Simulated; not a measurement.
An input (plane waves, PAW) for BaCeO₃ (perovskite structure) that has something wrong with it:

```yaml
crystal:
  lattice:
    - [3.1281751, 0.0, 0.0]
    - [0.0, 3.1281751, 0.0]
    - [0.0, 0.0, 3.1281751]
  atoms:
    - { symbol: Ba, position: [0.0, 0.0, 0.0] }
    - { symbol: Ce, position: [0.5, 0.5, 0.5] }
    - { symbol: O, position: [0.0, 0.5, 0.5] }
    - { symbol: O, position: [0.5, 0.5, 0.0] }
    - { symbol: O, position: [0.5, 0.0, 0.5] }
basis:
  ecutwfc: 420
  ecutrho_ratio: 4
kpoints:
  mp_grid: { grid: [6, 6, 6] }
hamiltonian:
  xc: pbe
scf:
  occupations: { method: gaussian, width: 0.05 }
  max_iter: 75
output:
  forces: true
  stress: true
```

Launched as:
```sh
dft run input.yaml --threads 4 --pin off --max-ram 8192MiB --backend cpu --events-out ev --progress --plain --runs-dir out
```

What the program printed:

```
SCF iter   1: F=—  HF=-14225.208528 eV  |F-HF|=—  |Δ(HF+E_count)|=         —  Δρ=9.18e-1  dr2=2.80e2
SCF iter   2: F=—  HF=-14182.120822 eV  |F-HF|=—  |Δ(HF+E_count)|=    4.31e1  Δρ=4.07e-1  dr2=4.76e1
SCF iter   3: F=—  HF=-14172.697657 eV  |F-HF|=—  |Δ(HF+E_count)|=    9.42e0  Δρ=2.39e-1  dr2=1.66e1
SCF iter   4: F=—  HF=-14168.535196 eV  |F-HF|=—  |Δ(HF+E_count)|=    4.16e0  Δρ=5.50e-2  dr2=7.93e-1
SCF iter   5: F=—  HF=-14168.281507 eV  |F-HF|=—  |Δ(HF+E_count)|=   2.54e-1  Δρ=5.34e-3  dr2=6.33e-3
SCF iter   6: F=—  HF=-14168.267359 eV  |F-HF|=—  |Δ(HF+E_count)|=   1.41e-2  Δρ=4.44e-3  dr2=4.36e-3
SCF iter   7: F=—  HF=-14168.266453 eV  |F-HF|=—  |Δ(HF+E_count)|=   9.06e-4  Δρ=9.69e-4  dr2=1.58e-4
SCF iter   8: F=—  HF=-14168.266427 eV  |F-HF|=—  |Δ(HF+E_count)|=   2.58e-5  Δρ=1.62e-4  dr2=8.18e-6
SCF iter   9: F=—  HF=-14168.266506 eV  |F-HF|=—  |Δ(HF+E_count)|=   7.88e-5  Δρ=4.93e-5  dr2=7.57e-7
SCF iter  10: F=-14168.266505 eV  HF=-14168.266505 eV  |F-HF|=3.11e-8  |Δ(HF+E_count)|=   1.64e-7  Δρ=1.75e-5  dr2=5.69e-8
```

```
SCF 1 converged in 10 iterations: F = -14168.266505 eV  dr2 = 5.69e-8
SCF converged after 10 iterations
Free energy (F): -14168.266505 eV
E sigma→0 (E₀):  -14168.265233 eV
Entropy (-TS):   -0.002545 eV (-0.509 meV/atom)
Fermi energy:    37.741616 eV
--- Forces (eV/Å), atoms counted from 1 ---
  atom   1  Ba     0.00000000     0.00000000     0.00000000
  atom   2  Ce     0.00000000     0.00000000     0.00000000
  atom   3  O      0.00000000     0.00000000     0.00000000
  atom   4  O      0.00000000     0.00000000     0.00000000
  atom   5  O      0.00000000     0.00000000     0.00000000
--- Stress (GPa, compression-positive) ---
      816.538895       0.000000       0.000000
        0.000000     816.538895       0.000000
        0.000000       0.000000     816.538895
  P = ⅓ Tr σ = 816.5389 GPa (8165.389 kbar)
```

Task: What is wrong with it?

Result: A lattice far too small. Against the sound input: crystal.lattice: [[3.1281751, 0.0, 0.0], [0.0, 3.1281751, 0.0], [0.0, 0.0, 3.1281751]] (the cap on iterations is only a precaution).

The run converged all the same; its pressure of 817 GPa shows the fault against the sound run's. Its energy lies 13470 meV/atom from the sound one. Run time: 1.7 s on 4 threads of AMD EPYC (Zen 3), with other jobs on the host, peak memory 0.36 GiB. The run before the change (PBE, 420 eV, 6×6×6 mesh) gave:

```tsv
run	P (GPa)	gap on the mesh (eV)	cell moment (μB)	largest force component (eV/Å)
sound	0.0	2.30	–	0.000
spoiled	816.5	metal	–	0.000
```

The compound is reported in the structure type of the start. The ideal cubic cell shuts out tilts of the octahedra, which such structures often take.
